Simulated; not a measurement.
Method: DFT PBE, scalar-relativistic, plane waves, PAW. Settings: cutoff 420 eV, Γ-centred meshes spaced at most about 0.3 Å⁻¹, and about 0.25 Å⁻¹ or finer for metals (2π included), Gaussian smearing. No spin polarisation.

Each guess is relaxed in cell and atoms at zero pressure, on a coarse mesh first where it starts far from rest and then on a converged one. The steps can't lower the symmetry of the start, but it can rise. Energies are static (0 K, no zero-point motion).

Two unrelaxed guesses for B₃Rh:

Guess 1.

```xyz
4
Lattice="2.8649 0.0000 0.0000 -1.4325 2.4811 0.0000 0.0000 0.0000 5.4932" Properties=species:S:1:pos:R:3 pbc="T T T"
B     0.0000    1.6541    0.0000
B     1.4325    0.8270    0.0000
B     0.0000    0.0000    0.0000
Rh    0.0000    0.0000    2.7466
```

Guess 2.

```xyz
4
Lattice="3.4553 0.0000 0.0000 0.0000 3.4553 0.0000 0.0000 0.0000 3.4553" Properties=species:S:1:pos:R:3 pbc="T T T"
B     1.7277    0.0000    0.0000
B     0.0000    1.7277    0.0000
B     0.0000    0.0000    1.7277
Rh    0.0000    0.0000    0.0000
```

Problem. Where do they end, and which end is lower?

Solution. Guess 1 ends lower, by 0.44 eV/atom. Guess 1: P6/mmm at 9.8 Å³/atom → P6/mmm at 8.8 Å³/atom; Guess 2: Pm-3m at 10.3 Å³/atom → Pm-3m (anti-ReO3 type) at 16.4 Å³/atom. Counting B atoms around Rh (those within 1.25 times the shortest such distance or 1.15 times the sum of covalent radii), the end of guess 1 has Rh 2 and the end of guess 2 has Rh 6. The end of guess 1 holds B–B nets (shortest 1.76 Å); in the end of guess 2 the shortest B–B distance is 2.85 Å. End of guess 1. Conventional cell: a = 3.051 Å, c = 4.345 Å. Around B on a site of symmetry -6m2 lie 6 B at 1.76 Å; B on a site of symmetry 6/mmm is surrounded by 6 B at 1.76 Å and 2 Rh at 2.17 Å; Rh has 2 B at 2.17 Å. End of guess 2. Conventional cell: a = 4.031 Å. B is surrounded by 2 Rh at 2.02 Å; around Rh lie 6 B at 2.02 Å.

Ends held by symmetry can be saddle points. Neither end is the lowest form computed: that has space group P-6m2 (No. 187) and lies 0.76 eV/atom below the better end. Even the lowest of the cells shown lies +0.65 eV/atom against the elements. Some candidate types were left out of the draw beforehand, so a known form may be missing.
